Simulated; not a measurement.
**Structure optimisation: palladium, simple cubic**

Method: DFT, revPBE, plane waves (420 eV) with PAW, scalar-relativistic. (PAW data from PBE, frozen cores regenerated.)

k-point mesh 12×12×12, Fermi-Dirac smearing 0.05 eV, starting moments 0.50 μB. Cell and atoms relax.

Starting structure:

```yaml
crystal:
  lattice:
    - [2.5140960172, 0.0, 0.0]
    - [0.0, 2.5140960172, 0.0]
    - [0.0, 0.0, 2.5140960172]
  atoms:
    - { symbol: Pd, position: [0.0, 0.0, 0.0], spin: 0.5 }
hamiltonian:
  xc: revpbe
  pseudopotentials:
    kind: paw
    paw:
      Pd: "pseudopotentials/Pd.paw"
basis:
  ecutwfc: 420
  fft_grid_basis: typed
kpoints:
  mp_grid: { grid: [12, 12, 12], shift: [0, 0, 0] }
magnetization:
  spin_polarized: true
scf:
  occupations: { method: fermi_dirac, width: 0.05 }
relax:
  max_steps: 60
  f_tol: 0.01
  cell: {}
```

**Question.** What cell does the relaxation end in?

**Answer.** Pm-3m with a = 2.636 Å; 18.31 Å³ per atom against 15.89 at the start (15.2 %).

**Question.** How much energy does the relaxation gain?

**Answer.** 147.1 meV per atom.

Path of the relaxation (the plane waves are chosen anew near the end, which can shift the energy a little):

```
step  E − E(final) (meV/atom)  V (Å³/atom)  P (GPa)  max force (eV/Å)
   0                   147.08       15.891    22.63             0.000
   1                     0.90       18.330    -0.20             0.000
   2                     0.87       18.306    -0.05             0.000
   3                     0.00       18.306    -0.03             0.000
```

**Question.** Which magnetic state does it end in?

**Answer.** non-magnetic.

Run time: the revPBE relaxation behind this took 6.1 s of wall time on 2 threads (processor not recorded). The program was a development build.
